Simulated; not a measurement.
The calculation used an electronic-structure code, DFT PBE, scalar-relativistic, plane waves, PAW. All cells share a 420 eV cutoff and Γ-centred k meshes spaced at most about 0.3 Å⁻¹ (about 0.25 or finer for metals, 2π included). No spin polarisation.

Energies over the elements count from the elements' standard structures at the same level (O₂ as a molecule), with no fitted energy shifts.

All energies are static (0 K, no zero-point motion). The comparison covers the computed candidates alone. Spin–orbit coupling, which can matter for Pb, is left out. The zero gap may come from the functional, which often closes small gaps.

A search for ZrPbO4 gave 4 distinct relaxed structures. Coordination counts O atoms around Pb and Zr (those within 1.25 times the shortest such distance or 1.15 times the sum of covalent radii, 1.27 where that leaves under three; the shortest distance is added where it exceeds 1.18 times the sum of covalent radii). Cells relaxed within their symmetry can be saddle points.

Question: Which structure of ZrPbO4 came out lowest?

Answer: The one with space group P4/mmm (No. 123), reached from: CePrO4 type (P4/mmm). It has a = 3.715 Å, c = 5.273 Å, 12.1 Å³/atom, no gap on the mesh. Around Zr lie 8 O at 2.25 Å; around Pb lie 8 O at 2.31 Å; O has 2 Zr at 2.25 Å, 2 Pb at 2.31 Å and 6 O at 2.52–2.75 Å. Its energy over the elements is −1.95 eV/atom. It lies below the elements, which doesn't yet make it stable against other compounds or structures. An observed structure of this formula, if there is one, may be missing.

```
Zr Pb O
1.0
     3.71450    0.00000    0.00000
     0.00000    3.71450    0.00000
     0.00000    0.00000    5.27297
Zr Pb O
1 1 4
Direct
  0.50000 0.50000 0.50000
  0.00000 0.00000 0.00000
  0.50000 0.00000 0.73927
  0.00000 0.50000 0.26073
  0.50000 0.00000 0.26073
  0.00000 0.50000 0.73927
```

Question: How much higher is the P6/mmm structure with 12.1 Å³/atom and coordination Zr 12, Pb 12 from 2.8 Å (reached from: random cell)?

Answer: 1.10 eV/atom. It has no gap on its mesh.

Question: How much higher is the I4_1/amd structure with 15.1 Å³/atom and coordination Zr 4, Pb 4 (reached from: zircon type (I4_1/amd))?

Answer: 161 meV/atom. Its gap on the mesh is 1.21 eV.

Some candidate types were left out of the draw beforehand, so a known form may be missing.
